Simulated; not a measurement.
# ZrW2: settings compared

Launch command:

```bash
dft run input.yaml --threads 1 --pin off --max-ram 2560MiB --backend cpu --events-out ev --progress --plain --runs-dir out
```

Input:

```yaml
crystal:
  lattice:
    - [0.0, 3.678586, 3.678586]
    - [3.678586, 0.0, 3.678586]
    - [3.678586, 3.678586, 0.0]
  atoms:
    - { symbol: Zr, position: [0.0, 0.0, 0.0] }
    - { symbol: Zr, position: [0.25, 0.25, 0.25] }
    - { symbol: W, position: [0.625, 0.625, 0.625] }
    - { symbol: W, position: [0.125, 0.625, 0.625] }
    - { symbol: W, position: [0.625, 0.625, 0.125] }
    - { symbol: W, position: [0.625, 0.125, 0.625] }
  symmetry: { tolerance: 0.0003 }
kpoints:
  mp_grid: { grid: [4, 4, 4], shift: [0, 0, 0] }
magnetization:
  spin_polarized: false
scf:
  occupations: { method: methfessel_paxton, width: 0.0525 }
hamiltonian:
  pseudopotentials: { kind: paw }
  xc: r2scan
basis:
  ecutwfc: 500
output:
  forces: true
  stress: true
  eigenvalues: true
```

Origin of the cell: a known structure type with other elements, at an estimated volume, so it need not be a known compound.

Output of this run (shortened):

```
SCF iter   1: F=—  HF=-49979.120554 eV  Δρ=1.24e-2  dr2=4.07e-1  dr2_τ=3.10e-1
SCF iter   2: F=—  HF=-49979.219465 eV  S|Δr|=    0.00e0  Δρ=4.51e-3  dr2=2.75e-2  dr2_τ=7.63e-3  defer=25
SCF iter   3: F=—  HF=-49979.223866 eV  S|Δr|=    0.00e0  Δρ=1.74e-3  dr2=1.53e-3  dr2_τ=1.99e-4  defer=17
SCF iter   4: F=—  HF=-49979.224890 eV  S|Δr|=    0.00e0  Δρ=3.27e-4  dr2=1.31e-4  dr2_τ=1.14e-5  defer=17
SCF iter   5: F=—  HF=-49979.224897 eV  S|Δr|=    0.00e0  Δρ=7.11e-5  dr2=5.01e-6  dr2_τ=3.62e-7  defer=17
SCF iter   6: F=—  HF=-49979.224902 eV  S|Δr|=    0.00e0  Δρ=9.86e-6  dr2=1.63e-7  dr2_τ=2.01e-8  defer=17
SCF iter   7: F=-49979.224902 eV  HF=-49979.224902 eV  S|Δr|=    0.00e0  Δρ=2.72e-6  dr2=1.27e-8  dr2_τ=3.81e-10
SCF 1 converged in 7 iterations: F = -49979.224902 eV  dr2 = 1.27e-8
SCF converged after 7 iterations
Stability not checked: this state was not tested for a lower state beside it, because cold or Methfessel-Paxton smearing, or corrected tetrahedra, fill the levels in a way that the test cannot read (fill_not_monotonic; […]
Free energy (F): -49979.224902 eV
Harris-Foulkes:  -49979.224902 eV  (|F-HF|=3.92e-9)
Internal energy: -49979.224902 eV  (E = F + TS)
E sigma→0 (E₀):  -49979.224902 eV
Entropy (-TS):   0.000000 eV (0.000 meV/atom)
Fermi energy:    20.533530 eV
--- Per-component energies (eV) ---
  E_band       = -502.033066
  E_kinetic    = 2493.344480
  E_local      = -3797.779149  (includes V_loc(G=0)·N_el)
  E_nonlocal   = 167.940557
  E_hartree    = 1363.090253
  E_xc         = -1316.189938
  E_vxc        = -1474.742495  (∫ρ·V_xc dr)
  E_paw        = -40316.775516  (= ΣΔE_a)
  E_vpaw       = -696.518764  (= ΣTr[D̂ρ^β])
  E_aug_tail   = -0.000164  (compensation charges beyond the density's cutoff)
  E_vtau       = 79.538460  (kinetic-family band-sum trace: ∫τ·v_τ [+ j·A + Jᵃ·Aᵃ] dr)
  E_ewald      = -8570.174147
  E_core_change = -2.681278  (= ΣΔE_core)
  E_smearing   = 0.000000  (= −TS)
  Σ components = -49979.224902   (vs F -49979.224902, Δ=0.00e0)
[… 2 lines left out …]
  atom   2  Zr     0.000000    -0.000000     0.000000
  atom   3  W      0.000000    -0.000000     0.000000
  atom   4  W      0.000000     0.000000     0.000000
  atom   5  W      0.000000    -0.000000     0.000000
  atom   6  W      0.000000     0.000000    -0.000000
  max |Σ_I F_I| component: 2.54e-17 eV/Å
--- Stress (GPa, compression-positive) ---
       29.812939       0.000000      -0.000000
       -0.000000      29.812939      -0.000000
       -0.000000       0.000000      29.812939
  P = ⅓ Tr σ = 29.8129 GPa (298.129 kbar)
```

The same input was run again with these changes:

1. `kpoints.mp_grid.grid` [4, 4, 4] → [5, 5, 5]
2. `hamiltonian.dispersion` default → d4
3. `hamiltonian.hubbard` default → { sites: [{ species: W, l: d, u_eff: 4.0 }], double_counting: fll }
4. `accuracy` default → [1, 2]; `scf.max_iter` default → 75

| run | end | SCF iterations | P (GPa) | max force component (eV/Å) | moment (μB) | ΔE(σ→0) (meV/atom) |
| --- | --- | --- | --- | --- | --- | --- |
| base | converged | 7 | 29.81 | 0.000 | – | 0 |
| 1 | converged | 7 | 30.06 | 0.000 | – | 24.72 |
| 2 | converged | 7 | 28.41 | 0.000 | – | – |
| 3 | converged | 9 | 30.36 | 0.000 | – | – |
| 4 | input refused | 0 | – | – | – | – |

Energies are compared only where functional, datasets, charge and starting cell are the same.

Caveats of the base run: no moments, though an odd count or open d shells may carry them; no spin-orbit coupling, though heavy elements are present; the given cell is far from equilibrium, with atoms too close or a volume far off; the k mesh is coarse if the cell is a metal.

The base run took 6.3 s of wall time on 1 CPU thread(s) of a shared host, from the program's own first density.
